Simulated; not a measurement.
Na3Sb, BiF3 type, relaxed with r2SCAN. It is cubic, Fm-3m (No. 225); a = 7.462 Å in the conventional setting, 25.97 Å³ an atom. Na has 4 Na at 3.23 Å and 4 Sb at 3.23 Å; Na has 8 Na at 3.23 Å and 6 Sb at 3.73 Å; Sb has 14 Na at 3.23–3.73 Å.

The axes x, y and z are those of this cell:
```
Na Sb
1.0
     0.00000    3.73085    3.73085
     3.73085    0.00000    3.73085
     3.73085    3.73085    0.00000
Na Sb
3 1
Direct
  0.25000 0.25000 0.25000
  0.75000 0.75000 0.75000
  0.50000 0.50000 0.50000
  0.00000 0.00000 0.00000
```

Unstrained: The PBE gap is direct at Γ: 0.496 eV. With r2SCAN the gap is 1.142 eV and direct, at Γ. With HSE06 the gap is 1.093 eV and direct, at Γ. Meshes: PBE 6×6×6, r2SCAN 6×6×6, HSE06 4×4×4. Strains are changes of length per length. After each strain the atoms were relaxed again with r2SCAN within the symmetry that the strain leaves, so tilts or polar shifts that break it weren't tested; points keep the names that they have in the unstrained zone. No spin polarisation and no zero-point or thermal motion; the cell was built from a prototype and may be hypothetical.

(1) For epitaxial -0.5 % in the xy plane, how far does the free direction move, and what happens to the gap?

(2) Estimate what isotropic +1.0 % on every length does to the gap.

(3) Apply uniaxial -4.0 % along z, other directions held. How far does the gap move, against the unstrained cell?

(4) Estimate what epitaxial -2.5 % in the xy plane, free normal strain +3.70 % does to the gap.

(5) Order the strained cells by their HSE06 gap, smallest first.
A. isotropic +1.0 % on every length
B. uniaxial -4.0 % along z, other directions held
C. epitaxial -0.5 % in the xy plane
D. epitaxial -2.5 % in the xy plane

## Answers

(1) The normal strain at zero normal stress is +0.76 %, 1.53 of the in-plane strain with the sign turned. PBE: the gap goes from 0.496 to 0.504 eV (+0.008 eV). r2SCAN: the gap goes from 1.142 to 1.151 eV (+0.009 eV). HSE06: the gap goes from 1.093 to 1.103 eV (+0.010 eV).

(2) PBE: the gap goes from 0.496 to 0.390 eV (-0.106 eV). r2SCAN: the gap goes from 1.142 to 1.023 eV (-0.119 eV). HSE06: the gap goes from 1.093 to 0.967 eV (-0.126 eV). The r2SCAN energy rises by 1.6 meV an atom.

(3) PBE: the gap goes from 0.496 to 0.647 eV (+0.151 eV). r2SCAN: the gap goes from 1.142 to 1.202 eV (+0.060 eV); it turns from direct (Γ) to indirect (Γ → X [(-1/2, -1/2, 0)]). HSE06: the gap goes from 1.093 to 1.251 eV (+0.158 eV); it turns from direct (Γ) to indirect (Γ → X [(-1/2, -1/2, 0)]); least and direct gap lie within 0.04 eV, so its kind isn't settled. The r2SCAN energy rises by 4.2 meV an atom.

(4) PBE: the gap goes from 0.496 to 0.528 eV (+0.032 eV); least and direct gap lie within 0.04 eV, so its kind isn't settled; with r2SCAN the top three valence levels at Γ, degenerate before, become 2+1 from the top over 30 meV. r2SCAN: the gap goes from 1.142 to 1.177 eV (+0.035 eV); least and direct gap lie within 0.04 eV, so its kind isn't settled. HSE06: the gap goes from 1.093 to 1.135 eV (+0.042 eV); least and direct gap lie within 0.04 eV, so its kind isn't settled. The r2SCAN energy rises by 2.1 meV an atom.

(5) A (0.97 eV), C (1.10 eV), D (1.13 eV), B (1.25 eV).

No spin-orbit coupling is included; it can move band edges with weight on the heavy atoms by tenths of an eV.

The meshes of the hybrids are coarse, so their gaps aren't converged to the digits shown.

The splittings at Γ are without spin-orbit coupling, which regroups them where it is of like size or larger.

Wall-clock times with 4 atoms in the input: PBE single point (5 runs), 2.4 to 4 s each; r2SCAN single point (5 runs), 5.5 to 7.9 s each; HSE06 single point (5 runs), 70 to 85 s each. They ran on 4 threads of AMD EPYC (Zen 3). Launch command: `dft run input.yaml --threads 4 --pin off --max-ram 4608MiB --backend cpu --events-out ev --progress --plain --runs-dir out`. Each time covers all that its run computed. The hosts were shared, so the times are rough. The program was a development build.
